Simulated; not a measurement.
## Li₃Ta: from a trial structure to a relaxed crystal

Level of theory: DFT PBE, scalar-relativistic, plane waves, PAW. Cutoff 420 eV, Γ-centred k mesh, Gaussian smearing, no spin polarisation in the final step.

Li₃Ta was placed on the Li3N structure type (P6/mmm, No. 191), with Ta in place of N, at a guessed volume.

```
CELL_PARAMETERS angstrom
3.93068 0.00000 0.00000
-1.96534 3.40407 0.00000
0.00000 0.00000 4.14843
ATOMIC_POSITIONS crystal
Li 0.00000 0.00000 0.50000
Li 0.33333 0.66667 0.00000
Li 0.66667 0.33333 0.00000
Ta 0.00000 0.00000 0.00000
```

Cell and atoms relax at zero pressure; the relaxation can't lower the symmetry of the start. After a coarse first stage the cell is made exact in the group found at 0.06 Å.

Energies over the elements count from the elements' standard structures at the same level, with no empirical corrections.

Task: What does it relax into?

Result: It keeps P6/mmm (No. 191). The result has the Li3N structure. Conventional cell: a = 4.763 Å, c = 5.783 Å. Li on Wyckoff site b (1 atom of the primitive cell) is coordinated by 2 Ta at 2.89 Å; Li on Wyckoff site c (2 atoms of the primitive cell) is coordinated by 3 Ta at 2.75 Å and 3 Li at 2.75 Å; Ta is coordinated by 8 Li at 2.75–2.89 Å.

```
Li Ta
1.0
     4.76294    0.00000    0.00000
    -2.38147    4.12483    0.00000
     0.00000    0.00000    5.78316
Li Ta
3 1
Direct
  0.00000 0.00000 0.50000
  0.33333 0.66667 0.00000
  0.66667 0.33333 0.00000
  0.00000 0.00000 0.00000
```

Task: What are its volume, energy, density and gap?

Result: The volume per atom is 28.40 Å³ and the density is 2.95 g/cm³. The energy over the elements is 1.59 eV/atom. The gap on the 12×12×8 mesh is 0 eV (a metal).

The final run used a 12×12×8 mesh on its 4-atom cell and 0.10 eV smearing. The k mesh leaves about 4 meV/atom of noise in metals. Spin–orbit coupling is left out. Symmetry constrained the relaxation, so the result can be a saddle point.

Cost: 3 runs of about 1.2 core-minutes in all, on Arm Neoverse V1 (shared hosts).